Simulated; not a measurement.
A single-point calculation of PbO (GeS-type puckered monolayer) (it has left that coordination) with the program, at the level HSE06. The cell was relaxed with r2SCAN and then strained (in-plane biaxial -2.0 %), with the atoms relaxed again with r2SCAN; k points keep the names of the unstrained zone.

```yaml
crystal:
  lattice:
    - [3.5752167723, 0.0, 0.0]
    - [0.0, 3.4458752468, 0.0]
    - [0.0, 0.0, 29.2736135249]
  atoms:
    - { symbol: Pb, position: [0.0931123112, 0.0, 0.3721198849] }
    - { symbol: O, position: [0.5068876888, 0.5, 0.3519501729] }
    - { symbol: Pb, position: [0.5931123112, 0.5, 0.2769287876] }
    - { symbol: O, position: [0.0068876888, 0.0, 0.2970984996] }
  periodic: [true, true, false]
kpoints:
  mp_grid: { grid: [6, 6, 1] }
  band_path:
    path:
      - [0.0, 0.0, 0.0]
      - [0.5, 0.0, 0.0]
      - [0.5, 0.5, 0.0]
      - [0.0, 0.5, 0.0]
      - [0.4, 0.0, 0.0]
      - [0.377604, 0.0, 0.0]
      - [0.0, 0.442708, 0.0]
    npoints: 1
hamiltonian:
  xc: hse06
scf:
  occupations: { method: fixed }
  n_extra_bands: 5
output:
  forces: true
  stress: true
  eigenvalues: true
```

Command: `dft run input.yaml --threads 4 --pin off --max-ram 5529MiB --backend cpu --events-out ev --progress --plain --runs-dir out`. It ended after 7.7 min on 4 threads of Arm Neoverse V2, with other jobs on the host, load about 0.5 per core; peak host memory 4 GiB.

The job was stopped at its time limit. The log, abridged, up to there:
```
scf.n_extra_bands = 5 over 20 filled bands (N_el = 40.0): the run solves 25 bands
Functional definition: HSE06
Crystal: 4 atoms, lattice volume = 360.644 Å³
Basis set: ecut = 420 eV, 7005 PW (Γ)
Bands: 25, of which v1, the nominal top of the filled ones, is band 20 counted from 1 (19 counted from 0)
Symmetry: 4 space group operations
Space group: Pmn21 (ITA 31)
k-points: 16 of 36 (time reversal used)
Exchange kernel: α = 0.2500, screened, ω = 0.2079 Å⁻¹, Wigner–Seitz truncation, v(0) = 1046.3260 eV·Å³, q-mesh 6×6×1
preconditioner: auto → none  [ℏωp=12.4 eV]
[warm-up without exact exchange]
SCF iter   1: HF=-24946.866554 eV  Δρ=1.03e-3  dr2=4.82e-3
SCF iter   2: HF=-24946.870311 eV  Δρ=4.96e-4  dr2=7.11e-4
SCF 1 stopped early in 2 iterations: F = -24946.870572 eV  dr2 = 7.11e-4
[exact exchange on]
SCF iter   1: HF=-24953.347937 eV  Δρ=4.46e-3  dr2=8.98e-2
SCF iter   2: HF=-24953.337157 eV  Δρ=4.27e-3  dr2=6.47e-2
SCF iter   3: HF=-24953.325487 eV  Δρ=1.21e-3  dr2=8.22e-3
SCF iter   4: HF=-24953.339967 eV  Δρ=8.76e-4  dr2=2.92e-3
SCF iter   5: HF=-24953.339247 eV  Δρ=1.90e-4  dr2=1.44e-4
SCF iter   6: HF=-24953.339516 eV  Δρ=1.34e-4  dr2=8.34e-5
SCF iter   7: HF=-24953.339498 eV  Δρ=2.24e-5  dr2=5.04e-6
SCF 2 stopped early in 7 iterations: F = -24953.339498 eV  dr2 = 5.04e-6
hybrid outer 1: dexx = +1.745e-2 eV, tail = 4.60e-5 eV
SCF iter   1: HF=-24953.339187 eV  Δρ=4.86e-5  dr2=1.14e-5
SCF iter   2: HF=-24953.339187 eV  Δρ=9.56e-6  dr2=2.57e-7
SCF iter   3: HF=-24953.339187 eV  Δρ=5.93e-6  dr2=1.03e-7
SCF iter   4: HF=-24953.339187 eV  Δρ=1.57e-6  dr2=4.43e-8
SCF iter   5: HF=-24953.339187 eV  Δρ=7.49e-7  dr2=5.77e-9
SCF iter   6: HF=-24953.339188 eV  Δρ=1.74e-7  dr2=4.28e-10
SCF 3 converged in 6 iterations: F = -24953.339188 eV  dr2 = 4.28e-10
hybrid outer 2: dexx = +7.243e-7 eV, tail = 1.40e-8 eV, Δε = 5.78e-3 eV, ΔF = 2.31e-2 eV/Å
SCF iter   1: HF=-24953.339187 eV  Δρ=7.95e-7  dr2=1.08e-9
SCF iter   2: HF=-24953.339187 eV  Δρ=2.11e-7  dr2=2.25e-10
SCF 4 converged in 2 iterations: F = -24953.339187 eV  dr2 = 2.25e-10
hybrid outer 3: dexx = +2.908e-10 eV, tail = 4.69e-10 eV, Δε = 5.74e-5 eV, ΔF = 2.81e-4 eV/Å
NSCF: frozen V_eff on 7 k-points
```

Task: How far had it got?

Result: The exchange loop had converged; the run was solving the extra k points under the exchange operator.

Simulation only: spin-unpolarised, and no claim that this is the phase found in nature.

Spin-orbit coupling is left out, which matters wherever the heavy atoms make up the band edges.
